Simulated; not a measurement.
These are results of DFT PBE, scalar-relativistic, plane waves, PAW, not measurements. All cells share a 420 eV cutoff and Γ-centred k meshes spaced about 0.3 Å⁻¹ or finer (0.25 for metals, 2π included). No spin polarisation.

Relaxed structures of Na₂Hf₂Cd, with energies over the first row. Coordination counts all near atoms (those within 1.25 times the shortest distance at each site; a plus sign parts nearer from farther groups).

| # | form | sites | V (Å³/atom) | coordination | ΔE (meV/atom) |
| --- | --- | --- | --- | --- | --- |
| 1 | P6_3/mmc | Na 4e; Hf 4f; Cd 2c | 25.3 | Na 12, Hf 9+3, Cd 12 | 0 |
| 2 | Cmmm | Na 4i; Hf 4j; Cd 2a | 25.2 | Na 4+5, Hf 7+4, Cd 10+2 | 294 |

A further structure, relaxed alike:

```
Na Hf Cd
1.0
    -1.57603    1.57603   12.98881
     1.57603   -1.57603   12.98881
     1.57603    1.57603  -12.98881
Na Hf Cd
2 2 1
Direct
  0.09859 0.09859 0.00000
  0.90141 0.90141 0.00000
  0.71146 0.71146 0.00000
  0.28854 0.28854 0.00000
  0.50000 0.50000 0.00000
```

Question: Place it among the others.

Answer: It is the lowest, 44 meV/atom below row 1, with space group I4/mmm (No. 139) and 25.8 Å³/atom. Counting all near atoms, this cell has Na 12, Hf 8+4, Cd 12 and row 1 has Na 12, Hf 9+3, Cd 12. Around Na lie 4 Na at 3.15 Å, 4 Cd at 3.40 Å and 4 Hf at 3.68 Å; Hf has 8 Hf at 3.00–3.15 Å and 4 Na at 3.68 Å; Cd has 4 Cd at 3.15 Å and 8 Na at 3.40 Å.

Even the lowest cell shown lies +0.12 eV/atom against the elements' standard structures at this level. These runs have no spin–orbit coupling, which can matter for Hf. Cells relaxed within their symmetry can be saddle points. Some structure types and database cells were kept out of the candidates from the start, so a known form may be missing.

Timing: 3 of the runs behind this (PBE cell relaxation; inputs of 5 to 10 atoms) needed 4.4 to 7.7 min of wall time each, on one thread of Arm Neoverse V2. Launch command: `dft run input.yaml --threads 1 --pin off --max-ram 2560MiB --backend cpu --events-out ev --progress --plain --runs-dir out`. The hosts were shared, and the program was a development build.
